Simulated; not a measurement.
Free-standing sheet of LaTeBr:

```
CELL_PARAMETERS angstrom
4.54330 0.00000 0.00000
-2.27165 3.93461 0.00000
0.00000 0.00000 32.00000
ATOMIC_POSITIONS crystal
La 0.00000 0.00000 0.50076
Te 0.33333 0.66667 0.55247
Br 0.66667 0.33333 0.44677
```

Theory: DFT PBE+D3(BJ), scalar-relativistic, plane waves, PAW. Cutoff 420 eV; k points 9×9×1 on the computed 3-atom cell (Γ-centred); Gaussian smearing, width 0.02 eV; no spin polarisation. No periodic images along c.

Without a field its gap is 2.42 eV.

Question: An external electric field is applied along +c with the atoms held. How do the gap, the energy and the largest force respond?

Answer: 
```
field (V/Å)      gap  ΔE (meV/cell)  largest force (eV/Å)
      -0.20  2.45 eV          -29.7                 0.093
      +0.10  2.41 eV            7.4                 0.045
      +0.20  2.40 eV            9.7                 0.091
      +0.35  2.38 eV            4.0                 0.158
```

All gaps are read on the mesh alone.

Spin-orbit coupling is left out, which matters for the bands of heavy elements. Empty f levels come out too low without a Hubbard U and can form the conduction band's edge or flat bands above it. The sheet is a generated trial structure of the 1T type, which may not exist. An odd k mesh misses the midpoints of the zone's edges, so a slab's gap and band edges read on it can be off.

The energies follow ΔE = −p·F − ½·α·F² with |p| = 0.098 e·Å and α = 0.498 e·Å²/V a cell (7.2 Å³ as a polarisability volume), for clamped atoms.

Wall times with 3 atoms in the input: PBE+D3(BJ) single point (4 runs), 19 to 22 s each; PBE+D3(BJ) cell relaxation, 25 s. They ran on 2 threads of Arm Neoverse V1. Launch command: `dft run input.yaml --threads 2 --pin off --max-ram 5632MiB --backend cpu --events-out ev --progress --plain --runs-dir out`. Each time covers all that its run computed. The hosts were shared, and the program was a development build.
